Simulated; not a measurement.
A trial structure of TiTe2 was built thus: Ti between sheets of the Te type, stage 1 (P2, No. 3) (sites filled 2 of 4). A sheet's type names the database crystal that the layer was cut from. The dimensions are guesses.

```
CELL_PARAMETERS angstrom
5.95712 0.00000 0.00000
0.00000 3.13584 0.00000
-1.65071 0.00000 6.05054
ATOMIC_POSITIONS crystal
Ti 0.50000 0.25000 0.50000
Te 0.00000 0.00000 0.75000
Te 0.00000 0.00000 0.25000
```

These are results of an electronic-structure code, DFT PBE, scalar-relativistic, plane waves, PAW, not measurements. Cutoff 420 eV, Gaussian smearing, Γ-centred meshes. Cell and atoms relax first on a coarse mesh and then on a finer one. In between, the cell is made exact in the group found at 0.06 Å. In metals the finer mesh still leaves noise of several meV/atom or more. The steps can't lower the symmetry of their start. No spin polarisation in the relaxation; trial moments died out in a coarse test.

A guess keeps its type if space group and coordination stay and the shape of the cell changes little (axis ratios within about 15 %, angles within 6°); the volume may change.

Problem. Will the relaxed cell still be of the starting type?

Solution. It doesn't keep its type. The symmetry goes from P2 (No. 3) to P2/m (No. 10). The volume per atom shrinks by 20.2 %, from 37.7 to 30.0 Å³. The shortest distance goes from 3.08 Å (Ti–Te) to 2.83 Å (Ti–Te). Counting neighbours within 15 % of an atom's shortest distance, the start has Te 5, Ti 4 and the end Te 6, Ti 10. In detail, at the end Ti has 4 Te at 2.83 Å, 2 Ti at 3.15 Å, 4 Te at 3.17 Å and 2 Ti at 3.59 Å; Te is surrounded by 2 Ti at 2.83 Å, 2 Te at 3.15 Å, 2 Ti at 3.17 Å and 3 Te at 3.59–3.64 Å.

```cif
data_structure
_symmetry_space_group_name_H-M 'P 1'
_symmetry_Int_Tables_number 1
_cell_length_a 3.1511
_cell_length_b 3.5862
_cell_length_c 8.0679
_cell_angle_alpha 90.000
_cell_angle_beta 98.611
_cell_angle_gamma 90.000
_cell_volume 90.14
loop_
_atom_site_label
_atom_site_type_symbol
_atom_site_fract_x
_atom_site_fract_y
_atom_site_fract_z
_atom_site_occupancy
Ti1 Ti 0.00000 0.50000 0.50000 1
Te1 Te 0.68854 0.00000 0.72440 1
Te2 Te 0.31146 0.00000 0.27560 1
```

The last run used a 14×14×6 mesh (in the run's order of axes) for its 3-atom cell and Gaussian smearing of 0.10 eV. No dispersion correction is applied, so the spacing and binding between layers, chains or molecules are poorly described. Spin–orbit coupling, which can matter for Te, is left out. Symmetry constrained the relaxation, so the result can be a saddle point.

Wall-clock times with 3 atoms in the input, where recorded: PBE single point (2 runs), 12 to 22 s each; PBE cell relaxation (3 runs), 18 s to 6.4 min each. They ran on one thread of Arm Neoverse V2. Launch command: `dft run input.yaml --threads 1 --pin off --max-ram 2560MiB --backend cpu --events-out ev --progress --plain --runs-dir out`. This isn't a like-for-like benchmark. The hosts were shared with other jobs. The program was a development build.
